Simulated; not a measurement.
Cs2AgInCl6 built on the elpasolite prototype at its r2SCAN geometry, run in a plane-wave code at 3 levels of theory. (Calculated; spin-unpolarised; the phase may be known or hypothetical.)

The LDA input:
```yaml
crystal:
  lattice:
    - [0.0, 5.2588719734, 5.2588719734]
    - [5.2588719734, 0.0, 5.2588719734]
    - [5.2588719734, 5.2588719734, 0.0]
  atoms:
    - { symbol: Cs, position: [0.25, 0.25, 0.25] }
    - { symbol: Cs, position: [0.75, 0.75, 0.75] }
    - { symbol: Ag, position: [0.0, 0.0, 0.0] }
    - { symbol: In, position: [0.5, 0.5, 0.5] }
    - { symbol: Cl, position: [0.2586646655, 0.7413353345, 0.7413353345] }
    - { symbol: Cl, position: [0.2586646655, 0.7413353345, 0.2586646655] }
    - { symbol: Cl, position: [0.7413353345, 0.2586646655, 0.7413353345] }
    - { symbol: Cl, position: [0.7413353345, 0.2586646655, 0.2586646655] }
    - { symbol: Cl, position: [0.7413353345, 0.7413353345, 0.2586646655] }
    - { symbol: Cl, position: [0.2586646655, 0.2586646655, 0.7413353345] }
kpoints:
  mp_grid: { grid: [4, 4, 4] }
  band_path:
    path:
      - [0.0, 0.0, 0.0]
      - [0.5, 0.0, 0.5]
      - [0.625, 0.25, 0.625]
      - [0.375, 0.375, 0.75]
      - [0.5, 0.5, 0.5]
      - [0.5, 0.25, 0.75]
    npoints: 1
hamiltonian:
  xc: lda
scf:
  occupations: { method: fixed }
  n_extra_bands: 6
output:
  forces: true
  stress: true
  eigenvalues: true
  write_density: true
  write_potential: true
  elf: true
  volumetric_format: npy
```

Main results, then, where recorded, the levels near the gap in eV from the Fermi energy (columns number the bands from 0), one row a point of the path (Γ, X, U, K, L, W):
```
Crystal: 10 atoms, lattice volume = 290.876 Å³
Symmetry: 48 space group operations
Space group: Fm-3m (ITA 225)
```
```
Basis set: ecut = 420 eV, 5769 PW (Γ)
k-points: 8 of 64
SCF converged after 8 iterations
Free energy (F): -30203.263147 eV
Fermi energy:    3.716826 eV
--- Forces (eV/Å), atoms counted from 1 ---
  atom   1  Cs      0.00000      0.00000      0.00000
  atom   2  Cs      0.00000      0.00000      0.00000
  atom   3  Ag      0.00000      0.00000      0.00000
  atom   4  In      0.00000      0.00000      0.00000
  atom   5  Cl      0.10764      0.00000      0.00000
  atom   6  Cl      0.00000    -0.10764      0.00000
  atom   7  Cl      0.00000      0.10764      0.00000
  atom   8  Cl    -0.10764      0.00000      0.00000
  atom   9  Cl      0.00000      0.00000      0.10764
  atom  10  Cl      0.00000      0.00000    -0.10764
--- Stress (GPa, compression-positive) ---
       -2.800180       0.000000       0.000000
        0.000000      -2.800180       0.000000
        0.000000       0.000000      -2.800180
  P = ⅓ Tr σ = -2.8002 GPa (-28.002 kbar)
```
```tsv
band_42	band_43	band_44	band_45	band_46	band_47	band_48
-0.875	-0.875	0.000	0.000	0.785	4.850	4.984
-0.951	-0.951	-0.892	-0.004	3.312	5.397	6.189
-1.014	-0.991	-0.969	-0.270	3.322	4.466	6.379
-1.014	-0.991	-0.969	-0.270	3.322	4.466	6.379
-1.090	-1.090	-0.547	-0.547	2.609	3.632	6.099
-1.023	-0.956	-0.874	-0.437	3.404	4.509	6.500
```

With LDA the gap is 0.78 eV and direct, at Γ.

Q: In the first input these blocks are replaced (the band path and keys that only write files left aside):
```yaml
hamiltonian:
  xc: r2scan
```
What comes out?

A:
```
Basis set: ecut = 500 eV, 7391 PW (Γ)
k-points: 8 of 64
SCF converged after 7 iterations
Free energy (F): -31105.577768 eV
Fermi energy:    3.725194 eV
--- Forces (eV/Å), atoms counted from 1 ---
  atom   1  Cs      0.00000      0.00000      0.00000
  atom   2  Cs      0.00000      0.00000      0.00000
  atom   3  Ag      0.00000      0.00000      0.00000
  atom   4  In      0.00000      0.00000      0.00000
  atom   5  Cl      0.00053      0.00000      0.00000
  atom   6  Cl      0.00000    -0.00053      0.00000
  atom   7  Cl      0.00000      0.00053      0.00000
  atom   8  Cl    -0.00053      0.00000      0.00000
  atom   9  Cl      0.00000      0.00000      0.00053
  atom  10  Cl      0.00000      0.00000    -0.00053
--- Stress (GPa, compression-positive) ---
       -0.005085       0.000000       0.000000
        0.000000      -0.005085       0.000000
        0.000000       0.000000      -0.005085
  P = ⅓ Tr σ = -0.0051 GPa (-0.051 kbar)
```
```tsv
band_42	band_43	band_44	band_45	band_46	band_47	band_48
-1.029	-1.029	0.000	0.000	1.606	5.831	5.833
-1.044	-1.003	-1.003	-0.003	3.931	6.252	7.081
-1.045	-1.029	-1.005	-0.254	3.943	5.334	7.263
-1.045	-1.029	-1.005	-0.254	3.943	5.334	7.263
-1.236	-1.236	-0.526	-0.526	3.299	4.520	7.029
-1.116	-1.007	-0.830	-0.398	4.019	5.370	7.387
```
The r2SCAN gap is direct at Γ: 1.61 eV. The mean stress is close to zero (-0.01 GPa).

Q: Another run on the same cell gave
```
Basis set: ecut = 420 eV, 5769 PW (Γ)
k-points: 8 of 64
hybrid outer 1: dexx = +5.218e-2 eV, tail = 9.29e-5 eV
hybrid outer 2: dexx = +2.560e-6 eV, tail = 5.21e-8 eV, Δε = 1.75e-3 eV, ΔF = 4.59e-3 eV/Å
hybrid SCF converged: 2 outer / 12 inner (+3 warm-up)
Free energy (F): -31042.184858 eV
Fermi energy:    2.602280 eV
--- Forces (eV/Å), atoms counted from 1 ---
  atom   1  Cs      0.00000      0.00000      0.00000
  atom   2  Cs      0.00000      0.00000      0.00000
  atom   3  Ag      0.00000      0.00000      0.00000
  atom   4  In      0.00000      0.00000      0.00000
  atom   5  Cl    -0.17936      0.00000      0.00000
  atom   6  Cl      0.00000      0.17936      0.00000
  atom   7  Cl      0.00000    -0.17936      0.00000
  atom   8  Cl      0.17936      0.00000      0.00000
  atom   9  Cl      0.00000      0.00000    -0.17936
  atom  10  Cl      0.00000      0.00000      0.17936
--- Stress (GPa, compression-positive) ---
        0.324263       0.000000       0.000000
        0.000000       0.324263       0.000000
        0.000000       0.000000       0.324263
  P = ⅓ Tr σ = 0.3243 GPa (3.243 kbar)
```
```tsv
band_42	band_43	band_44	band_45	band_46	band_47	band_48
-1.009	-1.009	0.000	0.000	3.292	7.411	7.485
-1.152	-1.152	-1.025	-0.003	5.741	8.262	8.753
-1.164	-1.150	-1.130	-0.295	5.751	7.216	8.928
-1.164	-1.150	-1.130	-0.295	5.751	7.216	8.928
-1.189	-1.189	-0.628	-0.628	5.068	6.330	8.653
-1.185	-1.159	-0.878	-0.480	5.833	7.271	9.098
```
Which level of theory gave it?

A: It is DDH-PBE0, judged by the exchange loop and the size of the gap (a near hybrid could fit too), on 4×4×4; the blocks that differ from the first input, but for the band path:
```yaml
crystal:
  # lattice and atoms as above
  host: atoms
hamiltonian:
  xc:
    exchange: pbe
    correlation: pbe
    exx: { coeff: inverse_dielectric }
```
DDH-PBE0 gives a direct gap of 3.29 eV at Γ. The mean stress, +0.3 GPa, is small, and the program warns that its thresholds are loose for a hybrid's stress.

Totals of different functionals can't be compared.

The runs are scalar-relativistic, without spin-orbit coupling.

Run times: 7 timed runs behind this (inputs of 10 atoms) took 4.1 s to 5.8 min of wall time each (median 19 s), on 4 threads of Intel Xeon Platinum 8488C (Sapphire Rapids). Among them: LDA single point, 4.1 s; r2SCAN single point, 8.2 s; PBE band structure, 8.4 s; PBE relaxation, 19 s; r2SCAN relaxation, 28 s. Launch command: `dft run input.yaml --threads 4 --pin off --max-ram 7372MiB --backend cpu --events-out ev --progress --plain --runs-dir out`. This isn't a like-for-like benchmark. The machines were shared, so the times are rough. The program was a development build.
